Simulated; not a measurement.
# AlPd2: from a guess to a relaxed structure

Where does this trial cell of AlPd2 go when cell and atoms are let free?

Program: an electronic-structure code. Level of theory: DFT PBE, scalar-relativistic, plane waves, PAW. These are calculated values, not measurements.

## (1) The system as given

The structure is tetragonal, space group P4_2/mnm (No. 136). The conventional cell has a = 5.137 Å, b = 5.137 Å, c = 3.460 Å, α = 90.00°, β = 90.00°, γ = 90.00°. Around Al (site symmetry mmm) lie 6 Pd at 2.22 to 2.24 Å. Pd (site symmetry m2m) is surrounded by 3 Al at 2.22 to 2.24 Å.

As a file:

```cif
data_structure
_symmetry_space_group_name_H-M 'P 1'
_symmetry_Int_Tables_number 1
_cell_length_a 5.1371
_cell_length_b 5.1371
_cell_length_c 3.4601
_cell_angle_alpha 90.000
_cell_angle_beta 90.000
_cell_angle_gamma 90.000
_cell_volume 91.31
loop_
_atom_site_label
_atom_site_type_symbol
_atom_site_fract_x
_atom_site_fract_y
_atom_site_fract_z
_atom_site_occupancy
Al1 Al 0.00000 0.00000 0.00000 1
Al2 Al 0.50000 0.50000 0.50000 1
Pd1 Pd 0.30500 0.30500 0.00000 1
Pd2 Pd 0.19500 0.80500 0.50000 1
Pd3 Pd 0.69500 0.69500 0.00000 1
Pd4 Pd 0.80500 0.19500 0.50000 1
```

Recipe of the guess: species swapped into a database cell of VF2 (P4_2/mnm, No. 136), with Al on the V sites and Pd on the F sites. Lengths come from tabulated atomic sizes and are only a guess.

## (2) Probe: one point on a coarse mesh

input.yaml reads:

```yaml
crystal:
  lattice:
    - [5.13713385, 0.0, 0.0]
    - [0.0, 5.13713385, 0.0]
    - [0.0, 0.0, 3.46005154]
  atoms:
    - { symbol: Al, position: [0.0, 0.0, 0.0] }
    - { symbol: Al, position: [0.5, 0.5, 0.5] }
    - { symbol: Pd, position: [0.30500001, 0.30500001, 0.0] }
    - { symbol: Pd, position: [0.19499999, 0.80500001, 0.5] }
    - { symbol: Pd, position: [0.69499999, 0.69499999, 0.0] }
    - { symbol: Pd, position: [0.80500001, 0.19499999, 0.5] }
basis:
  ecutwfc: 420
kpoints:
  mp_grid: { grid: [4, 4, 6] }
hamiltonian:
  xc: pbe
scf:
  occupations: { method: gaussian, width: 0.1 }
  lower_state_search: "off"
output:
  forces: true
  stress: true
  eigenvalues: true
```

The run is started by

```
> dft run input.yaml --threads 1 --pin off --max-ram 2560MiB --backend cpu --events-out ev --progress --plain --runs-dir out
```

Output (excerpt; [...] marks lines left out):

```text
[...]
SCF converged after 6 iterations
Free energy (F): -28965.621410 eV
[...]
E sigma→0 (E₀):  -28965.614966 eV
Entropy (-TS):   -0.012888 eV (-2.148 meV/atom)
Fermi energy:    15.573301 eV
[...]
--- Forces (eV/Å), atoms counted from 1 ---
  atom   1  Al    -0.00000000     0.00000000     0.00000000
  atom   2  Al    -0.00000000     0.00000000     0.00000000
  atom   3  Pd    -0.36387224    -0.36387224     0.00000000
  atom   4  Pd     0.36387224    -0.36387224     0.00000000
  atom   5  Pd     0.36387224     0.36387224     0.00000000
  atom   6  Pd    -0.36387224     0.36387224     0.00000000
[...]
--- Stress (GPa, compression-positive) ---
       28.783542       0.000000       0.000000
        0.000000      28.783542       0.000000
        0.000000       0.000000      37.981819
  P = ⅓ Tr σ = 31.8496 GPa (318.496 kbar)
--- Band table (eV; the first three rows and the last of 24) ---
[...]
```

Run time: 4.1 s. Hardware: 1 thread of Intel Xeon Platinum 8259CL at 2.50GHz (Skylake/Cascade Lake), shared host; peak memory 0.42 GiB.

The probe gives pressure 31.8 GPa, largest force 0.51 eV/Å, gap on this mesh none (metal). A guess like this is first relaxed loosely on the coarse mesh.

## (3) Rough relaxation on the coarse mesh

input.yaml, as its differences from that of step 2:

```diff
@@ -25 +25,6 @@
   eigenvalues: true
+relax:
+  adjacent_minimum: "off"
+  f_tol: 0.04
+  max_steps: 70
+  cell: { stress_tol: 0.4 }
```

The run is started by

```
> dft run input.yaml --threads 1 --pin off --max-ram 2560MiB --backend cpu --events-out ev --progress --plain --runs-dir out
```

Output:

```text
Warning: RAYON_NUM_THREADS=1 ignored (pool sized by the plan → 1); use --threads N
Engine: dft, x86_64-unknown-linux-gnu
Pseudopotentials: kind: paw
Pseudopotential: Al, paw, valence charge 3, recommended cutoff 420 eV (normal), Al.paw
Pseudopotential: Pd, paw, valence charge 18, recommended cutoff 420 eV (normal), Pd.paw
Functional definition: PBE
  parameter kappa = 0.804
  parameter beta = 0.06672455060314922
  exchange = pbe_x(kappa = kappa, mu = beta*pi^2/3)
  correlation = pbe_c(beta = beta)
Crystal: 6 atoms, lattice volume = 91.311 Å³
Basis set: ecut = 420 eV, 1787 PW (Γ), exchange–correlation on 72×72×48 points (8 copies of the dense FFT grid, shifted against one another)
Bands: 47, of which v1, the nominal top of the filled ones, is band 39 counted from 1 (38 counted from 0)
Symmetry: 16 space group operations
Space group: P42/mnm (ITA 136), of the structure as read, at distance tolerance 4.5e-5 Å
k-points: 24 of 96
Non-local potential: Al, projectors of the file, l = 0: 2, l = 1: 2, l = 2: 1
Non-local potential: Pd, projectors of the file, l = 0: 2, l = 1: 2, l = 2: 2, l = 3: 1
PAW form: soft (Blöchl's): semilocal exchange-correlation on the pseudo side does not see the compensation charge
PAW one-centre angular grid: Al, 110 points (default); XC on 64 Gauss nodes
PAW one-centre angular grid: Pd, 590 points (default); XC on 64 Gauss nodes
Initial density: superposition of atomic densities (neutral atoms: chi_scale 0, normalization atom), corrected by the library's trained network
Initial wavefunctions: pseudopotential atomic-orbital guess
Functional: x = pbe(κ = 0.804, μ = 0.2195149727645171), c = pbe(β = 0.06672455060314922)
SCF iter   1: F=—  HF=-28965.620891 eV  |F-HF|=—  |Δ(HF+E_count)|=         —  Δρ=3.29e-3  dr2=5.14e-3  ethr=1.77e-3  ⟨swp⟩=5.8  Hψ=4334  notcnv=0  defer=10
preconditioner: auto → Resta (q_TF=auto, 2.658 Å⁻¹)  ε∞=11.4  [insulator: Δε(μ)=0.115 eV  Ē_g=8.162 eV  σ=0.100 eV  W_gap=0.56  n_scr=30 (ndim 8)  ℏωp=26.4 eV  f_vac=0.000  D(μ)=2.54/eV (n_scr^D=18)  ε∞_Penn≈11.4]
SCF iter   2: F=—  HF=-28965.621248 eV  |F-HF|=—  |Δ(HF+E_count)|=   3.57e-4  Δρ=1.75e-3  dr2=1.38e-3  ethr=6.59e-6  ⟨swp⟩=2.3  Hψ=1882  notcnv=0  defer=15
SCF iter   3: F=—  HF=-28965.621425 eV  |F-HF|=—  |Δ(HF+E_count)|=   1.77e-4  Δρ=6.02e-4  dr2=2.31e-4  ethr=1.77e-6  ⟨swp⟩=2.0  Hψ=1612  notcnv=0  defer=15
SCF iter   4: F=—  HF=-28965.621420 eV  |F-HF|=—  |Δ(HF+E_count)|=   5.03e-6  Δρ=1.14e-4  dr2=7.09e-6  ethr=2.96e-7  ⟨swp⟩=2.0  Hψ=1614  notcnv=0  defer=15
SCF iter   5: F=—  HF=-28965.621410 eV  |F-HF|=—  |Δ(HF+E_count)|=   9.81e-6  Δρ=2.46e-5  dr2=4.58e-7  ethr=9.09e-9  ⟨swp⟩=2.1  Hψ=1650  notcnv=0  defer=15
SCF iter   6: F=-28965.621410 eV  HF=-28965.621410 eV  |F-HF|=9.49e-9  |Δ(HF+E_count)|=   7.10e-8  Δρ=6.32e-6  dr2=4.33e-8  ethr=1.28e-10  ⟨swp⟩=8.6  Hψ=4545  notcnv=0
SCF 1 converged in 6 iterations: F = -28965.621410 eV  dr2 = 4.33e-8
relax step   1: F+E_penalty+E_count = -28965.62140987 eV  Δ(F+E_penalty+E_count) = +0.000e0 eV  max|allowed force component| = 3.639e-1 eV/Å  Δτ_max = 0.0000 Å  P = +31.850 GPa  Ω = 91.311 Å³  (6 SCF iters, dr2 threshold 1.00e-7 eV, accepted)
Crystal: 6 atoms, lattice volume = 103.510 Å³
Basis set: ecut = 420 eV, 1997 PW (Γ), exchange–correlation on 72×72×48 points (8 copies of the dense FFT grid, shifted against one another)
Initial density: handed on by an earlier stage of this run
Initial wavefunctions: those handed on with the density
iter 1 solved again at ethr=4.65e-4 eV; its pass at ethr=3.10e-3 eV (dr2=3.62e-1 eV) is discarded
SCF iter   1: F=—  HF=-28967.225693 eV  |F-HF|=—  |Δ(HF+E_count)|=         —  Δρ=1.56e-2  dr2=3.70e-1  ethr=4.65e-4  ⟨swp⟩=1.4  Hψ=5289  notcnv=0
preconditioner: auto → Resta (q_TF=auto, 2.603 Å⁻¹)  ε∞=12.3  [insulator: Δε(μ)=0.133 eV  Ē_g=7.373 eV  σ=0.100 eV  W_gap=0.60  n_scr=30 (ndim 8)  ℏωp=24.8 eV  f_vac=0.000  D(μ)=2.75/eV (n_scr^D=18)  ε∞_Penn≈12.3]
SCF iter   2: F=—  HF=-28967.149325 eV  |F-HF|=—  |Δ(HF+E_count)|=   7.64e-2  Δρ=8.09e-3  dr2=9.55e-2  ethr=4.65e-4  ⟨swp⟩=2.0  Hψ=1304  notcnv=0
SCF iter   3: F=—  HF=-28967.125679 eV  |F-HF|=—  |Δ(HF+E_count)|=   2.36e-2  Δρ=1.57e-3  dr2=3.65e-3  ethr=1.22e-4  ⟨swp⟩=2.0  Hψ=1563  notcnv=0
SCF iter   4: F=—  HF=-28967.125165 eV  |F-HF|=—  |Δ(HF+E_count)|=   5.14e-4  Δρ=3.74e-4  dr2=1.32e-4  ethr=4.68e-6  ⟨swp⟩=2.4  Hψ=1726  notcnv=0
SCF iter   5: F=—  HF=-28967.124777 eV  |F-HF|=—  |Δ(HF+E_count)|=   3.88e-4  Δρ=7.84e-5  dr2=5.32e-6  ethr=1.70e-7  ⟨swp⟩=2.0  Hψ=1644  notcnv=0
SCF iter   6: F=-28967.124776 eV  HF=-28967.124776 eV  |F-HF|=2.29e-7  |Δ(HF+E_count)|=   7.32e-7  Δρ=2.11e-5  dr2=4.07e-7  ethr=7.69e-10  ⟨swp⟩=8.4  Hψ=4824  notcnv=0
SCF 2 converged in 6 iterations: F = -28967.124776 eV  dr2 = 4.07e-7
relax step   2: F+E_penalty+E_count = -28967.12477568 eV  Δ(F+E_penalty+E_count) = -1.503e0 eV  max|allowed force component| = 4.469e-2 eV/Å  Δτ_max = 0.0039 Å  P = +9.501 GPa  Ω = 103.510 Å³  energy of the carried Pulay correction = -5.371e-3 eV  (6 SCF iters, dr2 threshold 6.00e-7 eV, accepted)
Crystal: 6 atoms, lattice volume = 109.748 Å³
Basis set: ecut = 420 eV, 2101 PW (Γ), exchange–correlation on 72×72×48 points (8 copies of the dense FFT grid, shifted against one another)
iter 1 solved again at ethr=1.70e-4 eV; its pass at ethr=3.10e-3 eV (dr2=1.32e-1 eV) is discarded
SCF iter   1: F=—  HF=-28967.449722 eV  |F-HF|=—  |Δ(HF+E_count)|=         —  Δρ=1.01e-2  dr2=1.35e-1  ethr=1.70e-4  ⟨swp⟩=1.2  Hψ=4920  notcnv=0
preconditioner: auto → Resta (q_TF=auto, 2.577 Å⁻¹)  ε∞=12.9  [insulator: Δε(μ)=0.144 eV  Ē_g=6.971 eV  σ=0.100 eV  W_gap=0.57  n_scr=30 (ndim 8)  ℏωp=24.0 eV  f_vac=0.000  D(μ)=2.35/eV (n_scr^D=10)  ε∞_Penn≈12.9]
SCF iter   2: F=—  HF=-28967.421950 eV  |F-HF|=—  |Δ(HF+E_count)|=   2.78e-2  Δρ=5.32e-3  dr2=3.75e-2  ethr=1.70e-4  ⟨swp⟩=1.0  Hψ=1129  notcnv=0
SCF iter   3: F=—  HF=-28967.412775 eV  |F-HF|=—  |Δ(HF+E_count)|=   9.17e-3  Δρ=8.67e-4  dr2=1.04e-3  ethr=4.81e-5  ⟨swp⟩=2.1  Hψ=1604  notcnv=0
SCF iter   4: F=—  HF=-28967.412695 eV  |F-HF|=—  |Δ(HF+E_count)|=   8.05e-5  Δρ=2.77e-4  dr2=9.79e-5  ethr=1.34e-6  ⟨swp⟩=2.6  Hψ=1703  notcnv=0
SCF iter   5: F=—  HF=-28967.412421 eV  |F-HF|=—  |Δ(HF+E_count)|=   2.74e-4  Δρ=6.79e-5  dr2=4.44e-6  ethr=1.26e-7  ⟨swp⟩=2.0  Hψ=1612  notcnv=0
SCF iter   6: F=-28967.412420 eV  HF=-28967.412421 eV  |F-HF|=3.37e-7  |Δ(HF+E_count)|=   4.81e-7  Δρ=2.69e-5  dr2=5.84e-7  ethr=7.69e-10  ⟨swp⟩=6.3  Hψ=4609  notcnv=0
SCF 3 converged in 6 iterations: F = -28967.412420 eV  dr2 = 5.84e-7
relax step   3: F+E_penalty+E_count = -28967.41242033 eV  Δ(F+E_penalty+E_count) = -2.876e-1 eV  max|allowed force component| = 4.869e-2 eV/Å  Δτ_max = 0.0312 Å  P = +2.230 GPa  Ω = 109.748 Å³  energy of the carried Pulay correction = -7.868e-3 eV  (6 SCF iters, dr2 threshold 6.00e-7 eV, accepted)
[... 11 lines left out ...]
relax step   4: F+E_penalty+E_count = -28967.44152977 eV  Δ(F+E_penalty+E_count) = -2.911e-2 eV  max|allowed force component| = 1.205e-1 eV/Å  Δτ_max = 0.0255 Å  P = -0.074 GPa  Ω = 111.832 Å³  energy of the carried Pulay correction = -8.668e-3 eV  (6 SCF iters, dr2 threshold 6.00e-7 eV, accepted)
[... 12 lines left out ...]
relax step   5: F+E_penalty+E_count = -28967.44595706 eV  Δ(F+E_penalty+E_count) = -4.427e-3 eV  max|allowed force component| = 1.870e-2 eV/Å  Δτ_max = 0.0126 Å  P = -0.042 GPa  Ω = 111.774 Å³  energy of the carried Pulay correction = -8.646e-3 eV  (6 SCF iters, dr2 threshold 6.00e-7 eV, accepted)
[... 12 lines left out ...]
relax step   6: F+E_penalty+E_count = -28967.47967980 eV  Δ(F+E_penalty+E_count) = -3.372e-2 eV  max|allowed force component| = 1.692e-2 eV/Å  Δτ_max = 0.0000 Å  P = +0.543 GPa  Ω = 111.774 Å³  stress off target by 1.40e0 GPa  SCF on the basis re-selected at this cell (its energy is not comparable with the rows above)  (6 SCF iters)
[... 13 lines left out ...]
relax step   7: F+E_penalty+E_count = -28967.48490152 eV  Δ(F+E_penalty+E_count) = -5.222e-3 eV  max|allowed force component| = 1.655e-3 eV/Å  Δτ_max = 0.0039 Å  P = +0.091 GPa  Ω = 112.207 Å³  energy of the carried Pulay correction = -1.622e-4 eV  (6 SCF iters, dr2 threshold 6.00e-7 eV, accepted)
iter 1 solved again at ethr=5.51e-8 eV; its pass at ethr=3.10e-3 eV (dr2=4.29e-5 eV) is discarded
SCF iter   1: F=—  HF=-28967.485032 eV  |F-HF|=—  |Δ(HF+E_count)|=         —  Δρ=1.07e-4  dr2=4.03e-7  ethr=5.51e-8  ⟨swp⟩=3.0  Hψ=7184  notcnv=0
preconditioner: auto → Resta (q_TF=auto, 2.568 Å⁻¹)  ε∞=13.4  [insulator: Δε(μ)=0.216 eV  Ē_g=6.761 eV  σ=0.100 eV  W_gap=0.68  n_scr=30 (ndim 8)  ℏωp=23.8 eV  f_vac=0.000  D(μ)=2.13/eV (n_scr^D=10)  ε∞_Penn≈13.4]
SCF iter   2: F=—  HF=-28967.485085 eV  |F-HF|=—  |Δ(HF+E_count)|=   5.26e-5  Δρ=5.38e-5  dr2=9.35e-8  ethr=5.16e-10  ⟨swp⟩=2.0  Hψ=1661  notcnv=0
iter 3 did not close the SCF: its close was put off for the readings that it lacked (scf_convergence_deferred on its scf_iter line)
SCF iter   3: F=-28967.485107 eV  HF=-28967.485107 eV  |F-HF|=1.99e-7  |Δ(HF+E_count)|=   2.16e-5  Δρ=5.32e-6  dr2=2.57e-9  ethr=1.20e-10  ⟨swp⟩=2.1  Hψ=1684  notcnv=0
iter 4 did not close the SCF: its close was put off for the readings that it lacked (scf_convergence_deferred on its scf_iter line)
SCF iter   4: F=-28967.485107 eV  HF=-28967.485107 eV  |F-HF|=2.69e-10  |Δ(HF+E_count)|=   2.00e-7  Δρ=5.24e-7  dr2=3.47e-10  ethr=3.29e-12  ⟨swp⟩=2.8  Hψ=2034  notcnv=0
iter 5 did not close the SCF: its close was put off for the readings that it lacked (scf_convergence_deferred on its scf_iter line)
SCF iter   5: F=-28967.485107 eV  HF=-28967.485107 eV  |F-HF|=3.64e-12  |Δ(HF+E_count)|=  3.27e-10  Δρ=1.45e-7  dr2=4.23e-11  ethr=1.00e-12  ⟨swp⟩=1.0  Hψ=1130  notcnv=0
SCF iter   6: F=-28967.485107 eV  HF=-28967.485107 eV  |F-HF|=3.64e-12  |Δ(HF+E_count)|=    0.00e0  Δρ=5.33e-8  dr2=3.43e-12  ethr=1.00e-12  ⟨swp⟩=1.6  Hψ=2441  notcnv=0
SCF 8 converged in 6 iterations: F = -28967.485107 eV  dr2 = 3.43e-12
relax step   8: F+E_penalty+E_count = -28967.48510673 eV  Δ(F+E_penalty+E_count) = -2.052e-4 eV  max|allowed force component| = 1.727e-3 eV/Å  Δτ_max = 0.0000 Å  P = +0.087 GPa  Ω = 112.207 Å³  stress off target by 2.91e-1 GPa  SCF on the basis re-selected at this cell (its energy is not comparable with the rows above)  (6 SCF iters)
basis re-selected at this cell: Δ(F+E_penalty+E_count) = -2.052e-4 eV, ΔP = -0.004 GPa vs the last step (what re-selecting the basis moved, of the pressure what is left beyond the Pulay correction that the steps carried, after the strain that the cell walked since its last selection, with what the two solves' SCF thresholds leave and, on support functions, any second-order correction that the steps lacked; it is no measure of the basis error at this ecutwfc). This SCF's stress stands 2.91e-1 GPa from its target on what of the cell is left free (relax.cell.stress_tol is 4.00e-1 GPa) and its largest allowed force component is 1.73e-3 eV/Å (relax.f_tol is 4.00e-2 eV/Å): within both
SCF converged after 6 iterations
Free energy (F): -28967.485107 eV
Harris-Foulkes:  -28967.485107 eV  (|F-HF|=3.64e-12)
Internal energy: -28967.474480 eV  (E = F + TS)
E sigma→0 (E₀):  -28967.479793 eV
Entropy (-TS):   -0.010627 eV (-1.771 meV/atom)
Fermi energy:    11.619420 eV
--- Per-component energies (eV) ---
  E_band       = -1093.556045
  E_kinetic    = 2107.271798
  E_local      = -10205.284320  (includes V_loc(G=0)·N_el)
  E_nonlocal   = 893.881307
  E_hartree    = 4172.842326
  E_xc         = -752.337370
  E_vxc        = -901.392406  (∫ρ·V_xc dr)
  E_paw        = -15941.137840  (= ΣΔE_a)
  E_vpaw       = -1333.717837  (= ΣTr[D̂ρ^β])
  E_aug_tail   = 0.000842  (compensation charges beyond the density's cutoff)
  E_ewald      = -9242.711224
  E_smearing   = -0.010627  (= −TS)
  E_closure    = -0.000000  (closes the sum)
  Σ components = -28967.485107   (vs F -28967.485107, Δ=0.00e0)
--- Forces (eV/Å), atoms counted from 1 ---
  atom   1  Al     0.00000000     0.00000000     0.00000000
  atom   2  Al     0.00000000     0.00000000     0.00000000
  atom   3  Pd     0.00172666     0.00172666    -0.00000000
  atom   4  Pd    -0.00172666     0.00172666     0.00000000
  atom   5  Pd    -0.00172666    -0.00172666     0.00000000
  atom   6  Pd     0.00172666    -0.00172666    -0.00000000
  max |Σ_I F_I| component: 1.60e-17 eV/Å
--- Stress (GPa, compression-positive) ---
       -0.015574       0.000000       0.000000
        0.000000      -0.015574       0.000000
        0.000000       0.000000       0.291481
  P = ⅓ Tr σ = 0.0868 GPa (0.868 kbar)
--- Band table (eV; the first three rows and the last of 24) ---
  k-point 0: bands = ["-72.4543", "-72.4510", "-72.4462", "-72.4462", "-38.4406", "-38.4138", "-38.3446", "-38.3446", "-38.2715", "-38.2522", "-38.2522", "-38.2485", "-38.0029", "-37.9956", "-37.9956", "-37.9789", "3.8121", "6.3714", "7.1008", "7.3342", "7.3342", "8.0842", "8.4585", "8.7080", "8.7080", "8.7502", "8.7502", "8.9186", "8.9697", "9.3793", "9.3911", "9.4139", "9.7445", "9.7893", "9.7893", "10.0788", "10.0788", "10.3272", "12.5783", "12.5783", "13.1844", "13.6702", "15.9431", "15.9431", "17.2083", "18.8636", "19.4652"]
  k-point 1: bands = ["-72.4541", "-72.4512", "-72.4462", "-72.4462", "-38.4387", "-38.4154", "-38.3445", "-38.3445", "-38.2708", "-38.2527", "-38.2527", "-38.2509", "-38.0013", "-37.9956", "-37.9956", "-37.9804", "4.0662", "6.3372", "7.0816", "7.5322", "7.5322", "8.2019", "8.3035", "8.5781", "8.5781", "8.6996", "8.8330", "8.8343", "8.8343", "9.4181", "9.4777", "9.5131", "9.7469", "9.7469", "10.1061", "10.1061", "10.1388", "10.3377", "12.4340", "12.6414", "12.6414", "13.7063", "16.0404", "16.0404", "16.9736", "17.7816", "18.2090"]
  k-point 2: bands = ["-72.4534", "-72.4518", "-72.4462", "-72.4462", "-38.4335", "-38.4201", "-38.3444", "-38.3444", "-38.2682", "-38.2567", "-38.2536", "-38.2536", "-37.9968", "-37.9957", "-37.9957", "-37.9848", "4.7475", "6.1052", "7.1305", "7.9460", "7.9702", "7.9702", "8.4170", "8.4170", "8.5250", "8.7469", "8.7837", "8.9512", "8.9512", "9.0675", "9.4268", "9.6544", "9.6544", "9.7654", "10.1529", "10.1529", "10.2353", "10.3764", "11.5751", "12.8634", "12.8634", "14.7808", "15.0099", "15.1346", "15.1346", "17.8681", "17.8681"]
  k-point 23: bands = ["-72.4525", "-72.4525", "-72.4463", "-72.4463", "-38.4279", "-38.4279", "-38.3443", "-38.3443", "-38.2619", "-38.2619", "-38.2550", "-38.2550", "-37.9974", "-37.9974", "-37.9884", "-37.9884", "5.4866", "5.4866", "7.9969", "7.9969", "8.2185", "8.2185", "8.5335", "8.5335", "8.8946", "8.8946", "8.9520", "8.9520", "9.3180", "9.3180", "9.5404", "9.5404", "9.6365", "9.6365", "9.7924", "9.7924", "10.3785", "10.3785", "11.0103", "11.0103", "12.3838", "12.3838", "12.9147", "12.9147", "19.7269", "19.7269", "19.9530"]
--- Relaxed structure (6 steps of the walk, 6 accepted, 2 SCFs on fresh bases) ---
  F+E_penalty+E_count = -28967.48510673 eV   max|allowed force component| = 1.727e-3 eV/Å   (the final SCF, on the basis selected at the relaxed cell)
  cell:  # Å, volume = 112.2072 Å³
    - [5.33724833723274, 3.405531917907579e-33, 0.0]
    - [3.405531917907579e-33, 5.33724833723274, 0.0]
    - [0.0, 0.0, 3.9389994198344143]
  atoms:
    - { symbol: Al, position: [-5.628052290859942e-20, 5.628052290860074e-20, 0.0] }
    - { symbol: Al, position: [0.5, 0.5, 0.5000000000000001] }
    - { symbol: Pd, position: [0.3121393638021016, 0.3121393638021016, 0.0] }
    - { symbol: Pd, position: [0.18786063619789842, 0.8121393638021018, 0.5000000000000001] }
    - { symbol: Pd, position: [0.6878606361978983, 0.6878606361978983, 0.0] }
    - { symbol: Pd, position: [0.8121393638021018, 0.18786063619789842, 0.5000000000000001] }
```

Wall time 47 s (1 thread of Intel Xeon Platinum 8259CL at 2.50GHz (Skylake/Cascade Lake), shared host); peak memory 0.48 GiB.

Relaxation path:

| step | energy from step 1 (eV/cell) | largest force component (eV/Å) | pressure (GPa) | volume (Å³) |
| --- | --- | --- | --- | --- |
| 1 | 0.0000 | 0.3639 | 31.85 | 91.31 |
| 2 | -1.5034 | 0.0447 | 9.50 | 103.51 |
| 3 | -1.7910 | 0.0487 | 2.23 | 109.75 |
| 4 | -1.8201 | 0.1205 | -0.07 | 111.83 |
| 5 | -1.8245 | 0.0187 | -0.04 | 111.77 |
| 6 | -1.8583 | 0.0169 | 0.54 | 111.77 |
| 7 | -1.8635 | 0.0017 | 0.09 | 112.21 |
| 8 | -1.8637 | 0.0017 | 0.09 | 112.21 |

Step 1 is the start. Steps 6, 8 each repeat the geometry before them on a plane-wave basis chosen anew, so the energy can jump there without any move.

|  | before | after | change |
| --- | --- | --- | --- |
| a (Å) | 5.137 | 5.337 | +3.9 % |
| b (Å) | 5.137 | 5.337 | +3.9 % |
| c (Å) | 3.460 | 3.939 | +13.8 % |
| volume (Å³/atom) | 15.22 | 18.70 | +22.9 % |
| shortest distance (Å) | 2.216 | 2.356 | +6.3 % |
| space group (0.01 Å) | P4_2/mnm | P4_2/mnm | same |

Forces and stress were held to the start's 16 operations: a distortion of lower symmetry was not tested.

(Continued in part 2 of 2.)
